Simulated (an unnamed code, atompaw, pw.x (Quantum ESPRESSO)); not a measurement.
## Ta (Z = 73): does the PAW (atompaw) potential hold in the solid?

Ta (Z = 73), PAW, made with atompaw 4.2.0.5 (LDA (PW92), scalar-relativistic). Core [Kr] 4d10 4f14, reference 5s2 5p6 5d3 6s1.5 6p0.5. Waves: 5s (bound): rc 1.50 bohr; 6s (bound): rc 2.25 bohr; 5p (bound): rc 1.70 bohr; 6p (bound): rc 1.80 bohr; 5d (bound): rc 2.25 bohr; 5d channel at 3.95 Ry: rc 2.25 bohr. Local part: bessel scheme, radius 1.90 bohr. Core correction: smooth core density matched at 1.45 bohr. Augmentation charge: besselshape compensation charge, radius 1.70 bohr; PAW radius 2.25 bohr; waves and projectors: custom polynom2 7 10 vanderbiltortho.

Crystal test: bcc Ta in pw.x 7.5, no spin, 14³ k-points, Fermi–Dirac smearing 0.01 Ry, cutoffs 70/700 Ry. The reference is all-electron LAPW (unnamed code) with the same functional, mesh and smearing; V0 and B0 come from Birch–Murnaghan fits to the pressures at five volumes. Errors are pseudo minus all-electron; Δ is the rms difference of the E(V) curves that follow from these fits, minima aligned, over ±6 % about the mean V0. Mesh and smearing are coarse, so the numbers serve the comparison and aren't converged zero-temperature values; the lattice is a test structure that the element need not adopt.

```csv
V (Å³/atom),P all-electron (GPa),P pseudo (GPa)
16.272,13.97,13.30
16.700,7.30,6.68
17.128,1.38,0.83
17.556,-3.88,-4.39
17.984,-8.54,-9.03
```

All-electron: a0 = 3.255 Å (V0 = 17.24 Å³/atom), B0 = 217.7 GPa.

Pseudopotential: mean pressure error (GPa): -0.57; a0 (Å): 3.252; a0 error (%): -0.08; B0 error (%): +0.2; Δ (meV/atom): 2.1.

Question: At the middle volume, how do free energy and pressure move when the wave cutoff is lowered (ecutrho held at 700 Ry)?

Answer:

| cutoff (Ry) | shift of F (meV/atom) | shift of P (GPa) |
| --- | --- | --- |
| 32 | +13.0 | -0.11 |
| 42 | +9.4 | -0.05 |
| 56 | +1.2 | -0.02 |

The run at the middle volume (104 k-points, 8 iterations) took about 14 s on one core of a shared host (AMD EPYC 9R45 96-Core Processor, 96 threads, 376 GiB, load 68).
